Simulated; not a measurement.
NaScSe₂, ordered on the rocksalt lattice (R-3m) with 4 atoms a cell, relaxed with r2SCAN: space group R-3m (No. 166), trigonal; conventional cell a = 3.927 Å, c = 20.638 Å, 22.96 Å³ an atom. Around Na lie 6 Se at 2.98 Å; around Sc lie 6 Se at 2.72 Å; around Se lie 3 Sc at 2.72 Å and 3 Na at 2.98 Å. One-shot G0W0@PBE in a plane-wave code on a 4×4×4 mesh (contour deformation, no spin-orbit coupling), from a PBE gap of 1.256 eV over the mesh points (the G0W0 gap is indirect on the mesh); the number N of bands summed and the screening cutoff rise together. Spin-unpolarised throughout. Whether this structure exists isn't addressed.

```csv
N,cutoff (eV),1000/N,G0W0 gap (eV)
175,80,5.714,2.611
371,140,2.695,2.708
```

Task: Lay a straight line in 1000/N through these rows.

Result: The slope is -0.0321 eV per unit of 1000/N and the intercept 2.795 eV.

Task: Predict the gap at N = 660 (210 eV).

Result: 2.795 + (-0.0321) × 1.515 = 2.746 eV; the run gives 2.748 eV, +0.002 eV from the line.

Task: With that run's result added, what limit do the last two rows suggest?

Result: Their slope is (2.748 − 2.708)/(1.515 − 2.695) = -0.0339, which meets 1/N = 0 at 2.80 eV, against 2.795 eV from the first line. The two lines nearly agree; the k mesh isn't extrapolated.

The runs are scalar-relativistic, without spin-orbit coupling.

Cost: 3 timed runs behind this (inputs of 4 atoms) needed 98 s to 18 min of wall time each, on 2 threads of Intel Xeon Platinum 8259CL (Skylake/Cascade Lake). Launch command: `dft run input.yaml --threads 2 --pin off --max-ram 3686MiB --backend cpu --events-out ev --progress --plain --runs-dir out`. The hosts were shared, and the program was a development build.
